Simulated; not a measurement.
**Relaxing Cs3Au**

All numbers below come from an electronic-structure code, DFT PBE, scalar-relativistic, plane waves, PAW. Cutoff 420 eV, Γ-centred k mesh, Gaussian smearing, no spin polarisation in the final step.

Cs3Au was placed on the A15 structure type (Pm-3n, No. 223), with Au in place of Si, Cs in place of Cr, at a guessed volume.

```yaml
crystal:
  lattice:
    - [6.84587, 0.00000, 0.00000]
    - [0.00000, 6.84587, 0.00000]
    - [0.00000, 0.00000, 6.84587]
  atoms:
    - { symbol: Cs, position: [0.00000, 0.50000, 0.25000] }
    - { symbol: Cs, position: [0.00000, 0.50000, 0.75000] }
    - { symbol: Cs, position: [0.25000, 0.00000, 0.50000] }
    - { symbol: Cs, position: [0.75000, 0.00000, 0.50000] }
    - { symbol: Cs, position: [0.50000, 0.75000, 0.00000] }
    - { symbol: Cs, position: [0.50000, 0.25000, 0.00000] }
    - { symbol: Au, position: [0.00000, 0.00000, 0.00000] }
    - { symbol: Au, position: [0.50000, 0.50000, 0.50000] }
```

Cell and atoms relax at zero pressure; the relaxation can't lower the symmetry of the start.

The zero of energy is the elements' standard structures at the same level; no fitted shifts are applied.

(1) What does it relax into?

(2) What are its volume, energy, density and gap?

## Answers

(1) It keeps Pm-3n (No. 223). The result has the A15 structure. Conventional cell: a = 7.940 Å. Cs has 2 Cs at 3.97 Å, 4 Au at 4.44 Å and 8 Cs at 4.86 Å; around Au lie 12 Cs at 4.44 Å.

```
Cs Au
1.0
     7.93998    0.00000    0.00000
     0.00000    7.93998    0.00000
     0.00000    0.00000    7.93998
Cs Au
6 2
Cartesian
  0.0000 3.9700 1.9850
  0.0000 3.9700 5.9550
  1.9850 0.0000 3.9700
  5.9550 0.0000 3.9700
  3.9700 5.9550 0.0000
  3.9700 1.9850 0.0000
  0.0000 0.0000 0.0000
  3.9700 3.9700 3.9700
```

(2) The volume per atom is 62.57 Å³ and the density is 3.95 g/cm³. The energy over the elements is 0.02 eV/atom. The gap on the 6×6×6 mesh is 0 eV (a metal).

The final run used a 6×6×6 mesh on its 8-atom cell and 0.10 eV smearing. For metals, differences of a few meV/atom aren't resolved. Spin–orbit coupling is left out. A structure relaxed within its symmetry needn't be a true minimum.

Cost: 3 runs of about 6.6 core-minutes in all, on Arm Neoverse V2 (shared hosts).